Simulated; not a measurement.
The calculation used DFT PBE, scalar-relativistic, plane waves, PAW. Several structures of Zr₂Cl were relaxed, and the powder pattern of one of them was computed from 10° to 70° in 2θ (λ = 1.5406 Å; lines under 1 % are left out).

Cu Kα1 powder pattern (kinematic, no thermal factors).
2θ (°) (relative intensity): 13.52 (5), 27.23 (11), 31.38 (29), 32.14 (15), 37.69 (100), 41.36 (15), 42.02 (5), 52.82 (11), 55.87 (21), 57.77 (1), 59.05 (9), 63.24 (6), 65.49 (3), 65.93 (2), 69.36 (16)

**Question.** Which structure gives it?
A.

```cif
data_structure
_symmetry_space_group_name_H-M 'R3m:H'
_symmetry_Int_Tables_number 160
_cell_length_a 3.3077
_cell_length_b 3.3077
_cell_length_c 19.5826
_cell_angle_alpha 90.000
_cell_angle_beta 90.000
_cell_angle_gamma 120.000
_cell_volume 185.55
loop_
_atom_site_label
_atom_site_type_symbol
_atom_site_symmetry_multiplicity
_atom_site_Wyckoff_symbol
_atom_site_fract_x
_atom_site_fract_y
_atom_site_fract_z
_atom_site_occupancy
Zr1 Zr 3 a 0.66667 0.33333 0.10356 1
Zr2 Zr 3 a 0.33333 0.66667 0.22851 1
Cl1 Cl 3 a 0.00000 0.00000 0.00123 1
```

B.

```cif
data_structure
_symmetry_space_group_name_H-M 'Pmma'
_symmetry_Int_Tables_number 51
_cell_length_a 3.1493
_cell_length_b 6.0472
_cell_length_c 10.5969
_cell_angle_alpha 90.000
_cell_angle_beta 90.000
_cell_angle_gamma 90.000
_cell_volume 201.81
loop_
_atom_site_label
_atom_site_type_symbol
_atom_site_symmetry_multiplicity
_atom_site_Wyckoff_symbol
_atom_site_fract_x
_atom_site_fract_y
_atom_site_fract_z
_atom_site_occupancy
Zr1 Zr 4 k 0.25000 0.24709 0.11940 1
Cl1 Cl 2 f 0.25000 0.50000 0.30989 1
```

C.

```cif
data_structure
_symmetry_space_group_name_H-M 'P6_3/mmc'
_symmetry_Int_Tables_number 194
_cell_length_a 3.2887
_cell_length_b 3.2887
_cell_length_c 13.0883
_cell_angle_alpha 90.000
_cell_angle_beta 90.000
_cell_angle_gamma 120.000
_cell_volume 122.59
loop_
_atom_site_label
_atom_site_type_symbol
_atom_site_symmetry_multiplicity
_atom_site_Wyckoff_symbol
_atom_site_fract_x
_atom_site_fract_y
_atom_site_fract_z
_atom_site_occupancy
Zr1 Zr 4 f 0.33333 0.66667 0.59496 1
Cl1 Cl 2 c 0.33333 0.66667 0.25000 1
```

D.

```cif
data_structure
_symmetry_space_group_name_H-M 'P-3m1'
_symmetry_Int_Tables_number 164
_cell_length_a 4.9187
_cell_length_b 4.9187
_cell_length_c 3.0788
_cell_angle_alpha 90.000
_cell_angle_beta 90.000
_cell_angle_gamma 120.000
_cell_volume 64.51
loop_
_atom_site_label
_atom_site_type_symbol
_atom_site_symmetry_multiplicity
_atom_site_Wyckoff_symbol
_atom_site_fract_x
_atom_site_fract_y
_atom_site_fract_z
_atom_site_occupancy
Zr1 Zr 2 d 0.33333 0.66667 0.20723 1
Cl1 Cl 1 a 0.00000 0.00000 0.00000 1
```

**Answer.** C. Its strongest line, at 2θ = 37.69°, has d = λ/(2 sin θ) = 2.385 Å and is the (1 0 3) reflection of the conventional P6_3/mmc cell with a = 3.289 Å, c = 13.088 Å. The others have their strongest lines at 38.9° (A); 44.9° (B); 36.0° (D).

The cells needn't be stable.
